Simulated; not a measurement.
Input

```yaml
crystal:
  lattice:
    - [14.0, 0.0, 0.0]
    - [0.0, 14.4, 0.0]
    - [0.0, 0.0, 14.8]
  atoms:
    - { symbol: Ti, position: [0.5, 0.5, 0.5], spin: 2.0 }
  symmetry: { detect: false, time_reversal: true }
hamiltonian:
  xc: rpbe
  pseudopotentials:
    kind: paw
    paw:
      Ti: "pseudopotentials/Ti.paw"
basis:
  ecutwfc: 420
  fft_grid_basis: typed
kpoints:
  mp_grid: { grid: [1, 1, 1], shift: [0, 0, 0] }
magnetization:
  spin_polarized: true
scf:
  occupations: { method: fermi_dirac, width: 0.01 }
```

and its output:

```
Engine: dft, aarch64-unknown-linux-gnu
Pseudopotentials: kind: paw
Pseudopotential: Ti, paw, valence charge 12, recommended cutoff 420 eV (normal) 
Functional definition: RPBE
  parameter kappa = 0.804
  parameter beta = 0.06672455060314922
  exchange = rpbe_x(kappa = kappa, mu = beta*pi^2/3)
  correlation = pbe_c(beta = beta)
Crystal: 1 atoms, lattice volume = 2983.680 Å³
Basis set: ecut = 420 eV, 58327 PW (Γ)
Bands: 11, of which v1, the nominal top of the filled ones, is band 6 counted from 1 (5 counted from 0)
Symmetry: 1 space group operations
k-points: 1
Non-local potential: Ti, projectors of the file, l = 0: 3, l = 1: 2, l = 2: 3, l = 3: 1
PAW form: soft (Blöchl's): semilocal exchange-correlation on the pseudo side does not see the compensation charge
PAW frozen core: Ti, regenerated for the run's functional, and the local potential with it (the file was generated under x = pbe(κ = 0.804, μ = 0.2195149727645171), c = pbe(β = 0.06672455060314922))
PAW one-centre angular grid: Ti, 590 points (default); XC on 64 Gauss nodes
Initial density: superposition of atomic densities (neutral atoms: chi_scale 0, normalization atom)
Starting moments: Σ|m| = 2 μB on 1 of 1 site
Initial wavefunctions: pseudopotential atomic-orbital guess
Functional: x = rpbe, c = pbe(β = 0.06672455060314922)
SCF iter   1: F=—  HF=-2498.521622 eV  |F-HF|=—  |Δ(HF+E_count)|=         —  Δρ=4.47e-3 (↑4.47e-3 ↓1.16e-3)  dr2=7.74e-1  dr2_m=1.77e-1  M=2.937 μB ∫|m|=2.941 μB  β_m=0.30  ethr=3.10e-3  ⟨swp⟩=6.5  Hψ=159  notcnv=0
Mixer restart at iter 1: flushing history
SCF iter   2: F=—  HF=-2498.637990 eV  |F-HF|=—  |Δ(HF+E_count)|=   1.16e-1  Δρ=1.45e-3 (↑1.45e-3 ↓7.28e-4)  dr2=8.33e-2  dr2_m=2.63e-2  M=2.748 μB ∫|m|=2.752 μB  β_m=0.37  ethr=3.10e-3  ⟨swp⟩=3.0  Hψ=58  notcnv=0  defer=1
SCF iter   3: F=—  HF=-2499.493738 eV  |F-HF|=—  |Δ(HF+E_count)|=         —  Δρ=5.67e-3 (↑5.67e-3 ↓2.84e-4)  dr2=2.20e-1  dr2_m=2.19e-1  M=2.588 μB ∫|m|=2.596 μB  β_m=1.00  ethr=6.94e-4  ⟨swp⟩=3.0  Hψ=42  notcnv=0  defer=1  κ⁻¹=1.0e0(r=1)
SCF iter   4: F=—  HF=-2499.152860 eV  |F-HF|=—  |Δ(HF+E_count)|=   3.41e-1  Δρ=1.43e-3 (↑1.43e-3 ↓3.20e-4)  dr2=6.94e-2  dr2_m=1.59e-2  M=2.857 μB ∫|m|=2.866 μB  β_m=0.37  ethr=4.17e-4  ⟨swp⟩=3.0  Hψ=51  notcnv=0  defer=1
SCF iter   5: F=—  HF=-2499.168222 eV  |F-HF|=—  |Δ(HF+E_count)|=   1.54e-2  Δρ=5.37e-4 (↑5.37e-4 ↓1.66e-4)  dr2=4.87e-3  dr2_m=2.46e-3  M=2.854 μB ∫|m|=2.863 μB  β_m=0.67  ethr=4.17e-4  ⟨swp⟩=4.5  Hψ=59  notcnv=0  defer=1
SCF iter   6: F=—  HF=-2499.181000 eV  |F-HF|=—  |Δ(HF+E_count)|=   1.28e-2  Δρ=6.73e-4 (↑6.73e-4 ↓1.34e-4)  dr2=1.00e-2  dr2_m=3.60e-3  M=3.027 μB ∫|m|=3.036 μB  β_m=0.25  ethr=4.06e-5  ⟨swp⟩=4.5  Hψ=52  notcnv=0  defer=2
SCF iter   7: F=—  HF=-2499.192453 eV  |F-HF|=—  |Δ(HF+E_count)|=         —  Δρ=4.77e-4 (↑4.77e-4 ↓1.06e-4)  dr2=2.72e-3  dr2_m=1.92e-3  M=3.138 μB ∫|m|=3.147 μB  β_m=0.67  ethr=4.06e-5  ⟨swp⟩=3.5  Hψ=67  notcnv=0  defer=1
...
SCF iter   5: F=—  HF=-2499.186425 eV  |F-HF|=—  |Δ(HF+E_count)|=   5.49e-6  Δρ=1.52e-6 (↑1.52e-6 ↓4.81e-7)  dr2=9.54e-8  dr2_m=2.29e-8  M=2.000 μB ∫|m|=2.502 μB  ethr=8.33e-10  ⟨swp⟩=4.0  Hψ=97  notcnv=0
SCF iter   6: F=-2499.186425 eV  HF=-2499.186425 eV  |F-HF|=1.81e-10  |Δ(HF+E_count)|=   2.92e-8  Δρ=6.64e-8 (↑6.64e-8 ↓4.70e-8)  dr2=2.18e-10  dr2_m=5.32e-11  M=2.000 μB ∫|m|=2.502 μB  ethr=7.95e-10  ⟨swp⟩=1.0  Hψ=54  notcnv=0
SCF iter   7: F=-2499.186425 eV  HF=-2499.186425 eV  |F-HF|=1.68e-10  |Δ(HF+E_count)|=  2.05e-11  Δρ=6.84e-8 (↑6.84e-8 ↓4.95e-8)  dr2=2.59e-10  dr2_m=5.64e-11  M=2.000 μB ∫|m|=2.502 μB  ethr=1.82e-12  ⟨swp⟩=1.0  Hψ=73  notcnv=0
SCF 2 converged in 7 iterations: F = -2499.186425 eV  dr2 = 2.59e-10
Following a flipped spin beside the converged state, stage 2: an SCF sets out from the point that it leads to. Its free energy F lies at F - F(close) = +3.274e-1 eV
SCF iter   1: F=—  HF=-2499.266741 eV  |F-HF|=—  |Δ(HF+E_count)|=         —  Δρ=3.09e-3 (↑3.09e-3 ↓5.65e-4)  dr2=3.12e-1  dr2_m=5.46e-2  M=2.000 μB ∫|m|=2.661 μB  ethr=8.33e-6  ⟨swp⟩=4.5  Hψ=324  notcnv=0
spin=Collinear: Resta preconditioning applied to the charge; magnetization (m = ρ↑ − ρ↓) channel mixes plain (no charge-response kernel on spin).
SCF iter   2: F=—  HF=-2499.212967 eV  |F-HF|=—  |Δ(HF+E_count)|=   5.38e-2  Δρ=1.32e-3 (↑1.32e-3 ↓7.32e-4)  dr2=8.81e-2  dr2_m=5.94e-3  M=2.000 μB ∫|m|=2.461 μB  ethr=8.33e-6  ⟨swp⟩=3.5  Hψ=264  notcnv=0
SCF iter   3: F=—  HF=-2499.186285 eV  |F-HF|=—  |Δ(HF+E_count)|=   2.67e-2  Δρ=1.19e-4 (↑1.19e-4 ↓7.69e-5)  dr2=8.54e-4  dr2_m=9.80e-5  M=2.000 μB ∫|m|=2.519 μB  ethr=8.33e-6  ⟨swp⟩=5.0  Hψ=169  notcnv=0
SCF iter   4: F=—  HF=-2499.186421 eV  |F-HF|=—  |Δ(HF+E_count)|=   1.35e-4  Δρ=1.07e-5 (↑1.07e-5 ↓4.67e-6)  dr2=3.91e-6  dr2_m=8.69e-7  M=2.000 μB ∫|m|=2.503 μB  ethr=7.12e-6  ⟨swp⟩=4.0  Hψ=146  notcnv=0
SCF iter   5: F=—  HF=-2499.186422 eV  |F-HF|=—  |Δ(HF+E_count)|=   1.63e-6  Δρ=3.52e-6 (↑3.52e-6 ↓8.38e-7)  dr2=5.62e-7  dr2_m=5.80e-8  M=2.000 μB ∫|m|=2.503 μB  ethr=3.26e-8  ⟨swp⟩=2.0  Hψ=99  notcnv=0
SCF iter   6: F=—  HF=-2499.186422 eV  |F-HF|=—  |Δ(HF+E_count)|=   5.81e-8  Δρ=1.72e-6 (↑1.72e-6 ↓4.13e-7)  dr2=3.97e-8  dr2_m=1.90e-8  M=2.000 μB ∫|m|=2.503 μB  ethr=8.33e-10  ⟨swp⟩=1.5  Hψ=73  notcnv=0
SCF iter   7: F=-2499.186422 eV  HF=-2499.186422 eV  |F-HF|=2.90e-10  |Δ(HF+E_count)|=   2.07e-8  Δρ=2.09e-7 (↑2.09e-7 ↓1.75e-7)  dr2=1.71e-9  dr2_m=4.65e-10  M=2.000 μB ∫|m|=2.503 μB  ethr=3.31e-10  ⟨swp⟩=1.0  Hψ=63  notcnv=0
SCF iter   8: F=-2499.186422 eV  HF=-2499.186422 eV  |F-HF|=2.74e-10  |Δ(HF+E_count)|=  2.73e-12  Δρ=2.09e-7 (↑2.09e-7 ↓1.75e-7)  dr2=1.70e-9  dr2_m=4.67e-10  M=2.000 μB ∫|m|=2.503 μB  ethr=1.42e-11  ⟨swp⟩=1.0  Hψ=71  notcnv=0
SCF 3 converged in 8 iterations: F = -2499.186422 eV  dr2 = 1.70e-9
SCF converged after 28 iterations
an eigenvalue changed by more than its tolerance at an iteration that met the thresholds in force, so the SCF went on 3 times, its first undamped step at iteration 26: the last check found none over its tolerance
Magnetization: 4.0000 μB (8.0000 up, 4.0000 down)
Absolute magnetization: 4.0049 μB (∫|ρ↑−ρ↓|, with the PAW one-centre terms)
Spin contamination: 0.0004 ħ² per cell (⟨S²⟩ above its minimum at these occupations)
Per-site moments (μB) at R_I (Å): [(3.999541981645731, 5.775)]
Free energy (F): -2499.217210 eV
Harris-Foulkes:  -2499.217210 eV  (|F-HF|=1.10e-9)
Internal energy: -2499.217210 eV  (E = F + TS)
E sigma→0 (E₀):  -2499.217210 eV
Fermi energy:    -2.076639 eV
--- Per-component energies (eV) ---
  E_band       = -337.055264
  E_kinetic    = 273.591080
  E_local      = -2535.922368  (includes V_loc(G=0)·N_el)
  E_nonlocal   = 16.864132
  E_hartree    = 1101.785697
  E_xc         = -94.278062
  E_vxc        = -116.924409  (∫ρ·V_xc dr)
  E_paw        = -1057.032878  (= ΣΔE_a)
  E_vpaw       = -178.235528  (= ΣTr[D̂ρ^β])
  E_aug_tail   = 0.000134  (compensation charges beyond the density's cutoff)
  E_ewald      = -204.172675
  E_core_change = -0.052270  (= ΣΔE_core)
  E_smearing   = -0.000000  (= −TS)
  E_closure    = 0.000000  (closes the sum)
  Σ components = -2499.217210   (vs F -2499.217210, Δ=0.00e0)
--- Band table (eV) ---
  k-point 0 ↑: bands = ["-59.5267", "-35.8712", "-35.8712", "-35.8712", "-3.8883", "-2.4907", "-2.4906", "-2.4906", "-1.5346", "-1.5344", "-1.1691"]
  k-point 0 ↓: bands = ["-57.4009", "-33.7179", "-33.7179", "-33.7179", "-1.6736", "-0.2756", "-0.2754", "0.1876", "0.3211", "0.3221", "0.3225"]
```

Launched by

```sh
dft run input.yaml --threads 4 --pin off --max-ram 8192MiB --backend cpu --events-out ev --progress --plain --runs-dir out
```

On 4 threads of Arm Neoverse V1 (shared host) this took about 64 s of wall time and 220 s of CPU time, with 1.6 GiB at the peak.
